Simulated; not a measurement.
Molecular dynamics on a 2×2×2 supercell (32 atoms) of BeCdO2 (ordering on zincblende), relaxed with r2SCAN. Forces come from r2SCAN: constant energy and volume (NVE), velocities drawn at 1300 K, steps of 1 fs. Classical nuclei, no spin polarisation; a few dozen steps show the first response, not equilibrium. The structure comes from a prototype and may be hypothetical.

```yaml
crystal:
  lattice:
    - [5.9650953489, 0.0, 0.0]
    - [0.0, 5.9650953489, 0.0]
    - [0.0, 0.0, 9.632885857]
  atoms:
    - { symbol: Be, position: [0.0, 0.0, 0.0] }
    - { symbol: O, position: [0.0, 0.25, 0.0865155576] }
    - { symbol: Cd, position: [0.25, 0.25, 0.25] }
    - { symbol: O, position: [0.25, 0.0, 0.4134844424] }
    - { symbol: Be, position: [0.0, 0.0, 0.5] }
    - { symbol: O, position: [0.0, 0.25, 0.5865155576] }
    - { symbol: Cd, position: [0.25, 0.25, 0.75] }
    - { symbol: O, position: [0.25, 0.0, 0.9134844424] }
    - { symbol: Be, position: [0.0, 0.5, 0.0] }
    - { symbol: O, position: [0.0, 0.75, 0.0865155576] }
    - { symbol: Cd, position: [0.25, 0.75, 0.25] }
    - { symbol: O, position: [0.25, 0.5, 0.4134844424] }
    - { symbol: Be, position: [0.0, 0.5, 0.5] }
    - { symbol: O, position: [0.0, 0.75, 0.5865155576] }
    - { symbol: Cd, position: [0.25, 0.75, 0.75] }
    - { symbol: O, position: [0.25, 0.5, 0.9134844424] }
    - { symbol: Be, position: [0.5, 0.0, 0.0] }
    - { symbol: O, position: [0.5, 0.25, 0.0865155576] }
    - { symbol: Cd, position: [0.75, 0.25, 0.25] }
    - { symbol: O, position: [0.75, 0.0, 0.4134844424] }
    - { symbol: Be, position: [0.5, 0.0, 0.5] }
    - { symbol: O, position: [0.5, 0.25, 0.5865155576] }
    - { symbol: Cd, position: [0.75, 0.25, 0.75] }
    - { symbol: O, position: [0.75, 0.0, 0.9134844424] }
    - { symbol: Be, position: [0.5, 0.5, 0.0] }
    - { symbol: O, position: [0.5, 0.75, 0.0865155576] }
    - { symbol: Cd, position: [0.75, 0.75, 0.25] }
    - { symbol: O, position: [0.75, 0.5, 0.4134844424] }
    - { symbol: Be, position: [0.5, 0.5, 0.5] }
    - { symbol: O, position: [0.5, 0.75, 0.5865155576] }
    - { symbol: Cd, position: [0.75, 0.75, 0.75] }
    - { symbol: O, position: [0.75, 0.5, 0.9134844424] }
kpoints:
  mp_grid: { grid: [2, 2, 2] }
hamiltonian:
  xc: r2scan
scf:
  occupations: { method: fermi_dirac, width: 0.112 }
md:
  ensemble: nve
  temperature: 1300
  timestep: 1.0
  n_steps: 20
  initial_velocities: maxwell_boltzmann
  seed: 8599
```

Run as `dft run input.yaml --threads 4 --pin off --max-ram 3686MiB --backend cpu --events-out ev --progress --plain --runs-dir out`. It took 4.1 min on 4 threads of Arm Neoverse V2 (shared host); peak host memory 2.5 GiB.

| step | t (fs) | T (K) | free energy F from step 0 (meV/atom) | kinetic energy (meV/atom) | largest force (eV/Å) |
| --- | --- | --- | --- | --- | --- |
| 0 | 0 | 1300 | 0.0 | 162.8 | 0.00 |
| 1 | 1 | 1291 | 1.1 | 161.7 | 0.37 |
| 2 | 2 | 1266 | 4.3 | 158.5 | 0.73 |
| 3 | 3 | 1224 | 9.5 | 153.3 | 1.09 |
| 4 | 4 | 1170 | 16.4 | 146.5 | 1.43 |
| 5 | 5 | 1104 | 24.6 | 138.3 | 1.75 |
| 6 | 6 | 1030 | 33.9 | 129.0 | 2.06 |
| 7 | 7 | 951 | 43.8 | 119.1 | 2.36 |
| 8 | 8 | 870 | 53.9 | 109.0 | 2.63 |
| 9 | 9 | 791 | 63.9 | 99.1 | 2.87 |
| 10 | 10 | 716 | 73.3 | 89.7 | 3.09 |
| 11 | 11 | 648 | 81.9 | 81.2 | 3.26 |
| 12 | 12 | 589 | 89.2 | 73.8 | 3.41 |
| 13 | 13 | 542 | 95.2 | 67.8 | 3.51 |
| 14 | 14 | 506 | 99.7 | 63.4 | 3.57 |
| 15 | 15 | 483 | 102.6 | 60.4 | 3.60 |
| 16 | 16 | 471 | 104.0 | 59.0 | 3.59 |
| 17 | 17 | 471 | 104.0 | 59.0 | 3.55 |
| 18 | 18 | 481 | 102.7 | 60.3 | 3.49 |
| 19 | 19 | 500 | 100.4 | 62.6 | 3.41 |
| 20 | 20 | 525 | 97.3 | 65.7 | 3.30 |

The temperature starts at 1300 K, is lowest at step 17 (471 K, 17 fs) and ends at 525 K. The atoms start on their lattice sites with kinetic energy alone, so much of it first passes into potential energy. The conserved energy stays within 0.24 meV an atom. By the last step the atoms have moved 0.16 Å in the root mean square, the drift of the whole cell taken out, 0.33 Å at most.

Positions (Å) and forces (eV/Å) at step 20:
```
Be  -0.161  -0.100  -0.085     1.284   0.934   0.178
O    0.011   1.588   1.001     0.132   0.501  -1.607
Cd   1.560   1.409   2.443    -0.331   0.114   1.973
O    1.488  -0.103   4.139    -0.972   0.779  -1.895
Be  -0.079   0.065   4.913     0.527   0.118  -0.801
O   -0.068   1.621   5.703    -0.248  -0.498  -0.758
Cd   1.420   1.584   7.193     0.396  -0.689   0.449
O    1.548   0.158   8.804    -1.230  -1.263  -0.680
Be   0.206   3.053   0.023    -0.845  -0.680  -0.046
O    0.160   4.518   0.663    -1.699  -0.177   0.997
Cd   1.437   4.398   2.338     0.080  -0.008   1.995
O    1.576   3.059   4.037    -0.241  -0.694  -0.827
Be  -0.066   3.092   4.973     1.007  -0.130  -1.271
O   -0.057   4.587   5.654     0.732  -0.001   0.771
Cd   1.437   4.482   7.143     0.945   0.728   0.902
O    1.530   3.012   8.742     0.168   0.236   0.945
Be   2.849  -0.059   0.064     0.869   0.547  -0.272
O    3.021   1.431   0.952     0.074   0.699  -1.317
Cd   4.508   1.407   2.467    -0.020   0.689   1.097
O    4.412  -0.021   4.037     0.397   0.567  -0.374
Be   2.944  -0.280   4.702     0.046   1.226   0.956
O    2.869   1.499   5.713     1.738   0.500  -0.494
Cd   4.442   1.501   7.249    -0.922   0.306   0.300
O    4.406  -0.021   8.801     0.292   0.395   0.420
Be   3.061   2.905   0.006    -0.549   0.422  -0.109
O    2.948   4.519   0.928     1.277  -0.548  -0.364
Cd   4.584   4.411   2.434    -0.371   0.428  -1.538
O    4.601   3.267   4.111    -1.139  -3.011  -0.728
Be   3.088   2.994   4.874    -0.870  -0.547  -0.272
O    3.030   4.405   5.628    -0.701   0.205   1.129
Cd   4.473   4.574   7.166    -0.713  -0.455   1.057
O    4.357   3.082   8.744     0.886  -0.690   0.182
```
